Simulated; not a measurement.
Theory: DFT PBE, scalar-relativistic, plane waves, PAW. Settings: cutoff 420 eV, Γ-centred meshes spaced at most about 0.3 Å⁻¹, and about 0.25 Å⁻¹ or finer for metals (2π included), Gaussian smearing. Spin is collinear in cells that carry moments; the others ran without spin or lost their moments.

Each guess is relaxed in cell and atoms at zero pressure, on a coarse mesh first where it starts far from rest and then on a converged one. The steps can't lower the symmetry of the start, but it can rise. Energies are static (0 K, no zero-point motion).

Two unrelaxed guesses for Sr2AlO3:

A.

```
CELL_PARAMETERS angstrom
5.18224 0.00000 0.00000
-2.59112 4.48795 0.00000
0.00000 0.00000 4.43934
ATOMIC_POSITIONS crystal
Sr 0.33333 0.66667 0.00000
Sr 0.66667 0.33333 0.00000
Al 0.00000 0.00000 0.50000
O 0.50000 0.00000 0.50000
O 0.00000 0.50000 0.50000
O 0.50000 0.50000 0.50000
```

B.

```
CELL_PARAMETERS angstrom
4.31447 0.00000 0.00000
-2.15724 3.73644 0.00000
0.00000 0.00000 6.82891
ATOMIC_POSITIONS crystal
Sr 0.66667 0.33333 0.75168
Sr 0.33333 0.66667 0.24832
Al 0.00000 0.00000 0.00000
O 0.66667 0.33333 0.35060
O 0.33333 0.66667 0.64940
O 0.00000 0.00000 0.50000
```

Question: Do they relax into the same structure? If not, which is lower?

Answer: No. B ends lower, by 0.68 eV/atom. A: P6/mmm at 17.2 Å³/atom → P6/mmm at 18.9 Å³/atom; B: P-3m1 at 18.3 Å³/atom → P-3m1 at 14.0 Å³/atom. Counting O atoms around Al and Sr (those within 1.25 times the shortest such distance or 1.15 times the sum of covalent radii, 1.27 where that leaves under three; a plus sign parts nearer from farther groups; the shortest distance is added where it exceeds 1.18 times the sum of covalent radii), the end of A has Sr 6, Al 6 from 3.1 Å and the end of B has Sr 3+3, Al 6. End of A. Conventional cell: a = 6.141 Å, c = 3.466 Å. Around Sr lie 6 O at 2.48 Å; Al is surrounded by 6 O at 3.07 Å and 2 Al at 3.47 Å (long against the sum of covalent radii); around O lie 4 Sr at 2.48 Å, 4 O at 3.07 Å and 2 Al at 3.07 Å. End of B. Conventional cell: a = 3.324 Å, c = 8.804 Å. Around Sr lie 3 O at 2.46 Å, 3 O at 2.70 Å, 6 Sr at 3.32 Å and 3 Al at 3.45 Å; Al has 6 O at 2.15 Å, 6 Al at 3.32 Å and 6 Sr at 3.45 Å; O on a site of symmetry 3m has 3 Al at 2.15 Å, 3 Sr at 2.70 Å and 3 O at 2.71 Å; 1 more site not described.

Ends held by symmetry can be saddle points. In P-3m1 an odd number of electrons in the primitive cell allows no gap without spin; a larger cell or a magnetic state could open one. A magnetic state wasn't ruled out in cells without spin, among them P-3m1. Another magnetic order may lie lower.
